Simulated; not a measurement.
Strain and the gap of AlP (zincblende)

AlP (zincblende), relaxed with r2SCAN in a plane-wave code. Space group F-43m (No. 216), cubic; a = 5.479 Å in the conventional setting, 20.55 Å³ an atom. Al is surrounded by 4 P at 2.37 Å; P is surrounded by 4 Al at 2.37 Å.

The axes x, y and z are those of this cell:
```xyz
2
Lattice="0.0000 2.7393 2.7393 2.7393 0.0000 2.7393 2.7393 2.7393 0.0000" Properties=species:S:1:pos:R:3 pbc="T T T"
Al    0.0000    0.0000    0.0000
P     1.3696    1.3696    1.3696
```

Unstrained: With PBE the valence top lies at Γ and the conduction bottom at X, 1.602 eV higher; the smallest vertical gap, at Γ, is 3.221 eV. With r2SCAN the valence top lies at Γ and the conduction bottom at X, 1.927 eV higher; the smallest vertical gap, at Γ, is 3.908 eV. With HSE06 the valence top lies at Γ and the conduction bottom at X, 2.285 eV higher; the smallest vertical gap, at Γ, is 4.157 eV. Meshes: PBE 8×8×8, r2SCAN 8×8×8, HSE06 6×6×6. Strains are changes of length per length. After each strain the atoms were relaxed again with r2SCAN within the symmetry that the strain leaves, so tilts or polar shifts that break it weren't tested; points keep the names that they have in the unstrained zone. Calculated for a static, non-magnetic cell.

Changes of the least gap in eV (an overlap counts as a negative gap):
```csv
strain,volume change (%),space group,PBE,r2SCAN,HSE06,G0W0@PBE (mesh),"energy rise, r2SCAN (meV/atom)"
uniaxial -4.0 % along z,-4.0,I-4m2,-0.345,-0.354,-0.354,-0.33,14.4
uniaxial -3.0 % along z,-3.0,I-4m2,-0.258,-0.265,-0.265,-0.25,8.1
uniaxial -2.0 % along z,-2.0,I-4m2,-0.172,-0.177,-0.176,-0.17,3.6
uniaxial -1.0 % along z,-1.0,I-4m2,-0.086,-0.088,-0.088,-0.08,0.9
uniaxial +1.0 % along z,+1.0,I-4m2,-0.014,-0.017,-0.016,-0.02,0.9
uniaxial +2.0 % along z,+2.0,I-4m2,-0.028,-0.035,-0.032,-0.04,3.5
uniaxial +3.0 % along z,+3.0,I-4m2,-0.041,-0.052,-0.048,-0.06,7.8
uniaxial +4.0 % along z,+4.0,I-4m2,-0.055,-0.069,-0.064,-0.08,13.8
```
Unstrained, G0W0@PBE with 171 empty bands, a screening cutoff of 150 eV and a 4×4×4 mesh gives 2.31 eV on its mesh; the band count follows the volume. G0W0 values are finite-basis, finite-mesh values.

Uniaxial -4.0 % along z, other directions held. HSE06: the gap goes from 2.285 to 1.931 eV (-0.354 eV); with r2SCAN the top three valence levels at Γ, degenerate before, become 1+2 from the top over 194 meV. Stress change with r2SCAN, compression positive: xx +3.10, yy +3.10, zz +5.63 GPa.

Uniaxial -3.0 % along z, other directions held. HSE06: the gap goes from 2.285 to 2.020 eV (-0.265 eV); with r2SCAN the top three valence levels at Γ, degenerate before, become 1+2 from the top over 147 meV. Stress change with r2SCAN, compression positive: xx +2.24, yy +2.24, zz +4.20 GPa.

Uniaxial -2.0 % along z, other directions held. HSE06: the gap goes from 2.285 to 2.109 eV (-0.176 eV); with r2SCAN the top three valence levels at Γ, degenerate before, become 1+2 from the top over 99 meV. Stress change with r2SCAN, compression positive: xx +1.44, yy +1.44, zz +2.78 GPa.

Uniaxial -1.0 % along z, other directions held. HSE06: the gap goes from 2.285 to 2.197 eV (-0.088 eV); with r2SCAN the top three valence levels at Γ, degenerate before, become 1+2 from the top over 50 meV. Stress change with r2SCAN, compression positive: xx +0.70, yy +0.70, zz +1.38 GPa.

Uniaxial +1.0 % along z, other directions held. HSE06: the gap goes from 2.285 to 2.269 eV (-0.016 eV); the X points, equivalent before, split by 53 meV, and the conduction bottom lies at those like (0, 1/2, 1/2); with r2SCAN the top three valence levels at Γ, degenerate before, become 2+1 from the top over 51 meV. Stress change with r2SCAN, compression positive: xx -0.65, yy -0.65, zz -1.36 GPa.

Uniaxial +2.0 % along z, other directions held. HSE06: the gap goes from 2.285 to 2.253 eV (-0.032 eV); the X points, equivalent before, split by 105 meV, and the conduction bottom lies at those like (0, 1/2, 1/2); with r2SCAN the top three valence levels at Γ, degenerate before, become 2+1 from the top over 102 meV. Stress change with r2SCAN, compression positive: xx -1.25, yy -1.25, zz -2.71 GPa.

Uniaxial +3.0 % along z, other directions held. HSE06: the gap goes from 2.285 to 2.237 eV (-0.048 eV); the X points, equivalent before, split by 156 meV, and the conduction bottom lies at those like (0, 1/2, 1/2); with r2SCAN the top three valence levels at Γ, degenerate before, become 2+1 from the top over 154 meV. Stress change with r2SCAN, compression positive: xx -1.80, yy -1.80, zz -4.04 GPa.

Uniaxial +4.0 % along z, other directions held. HSE06: the gap goes from 2.285 to 2.221 eV (-0.064 eV); the X points, equivalent before, split by 206 meV, and the conduction bottom lies at those like (0, 1/2, 1/2); with r2SCAN the top three valence levels at Γ, degenerate before, become 2+1 from the top over 207 meV. Stress change with r2SCAN, compression positive: xx -2.32, yy -2.32, zz -5.34 GPa.

The meshes of the hybrids are coarse, so their gaps aren't converged to the digits shown.

The splittings at Γ are without spin-orbit coupling, which regroups them where it is of like size or larger.

Timing: 36 timed runs behind this (inputs of 2 atoms) took 0.7 to 16 s of wall time each (median 2.7 s), on 2 threads of AMD EPYC 7R13 (Zen 3), plus one NVIDIA H100 GPU for 18 of the runs. Among them: PBE single point (9 runs), 0.7 to 1.2 s each on 2 threads; r2SCAN single point (9 runs), 1.5 to 2.5 s each on 2 threads; HSE06 single point (9 runs), 8.8 to 16 s each on one NVIDIA H100 GPU, with 2 threads. This isn't a like-for-like benchmark. The hosts were shared, and the program was a development build.
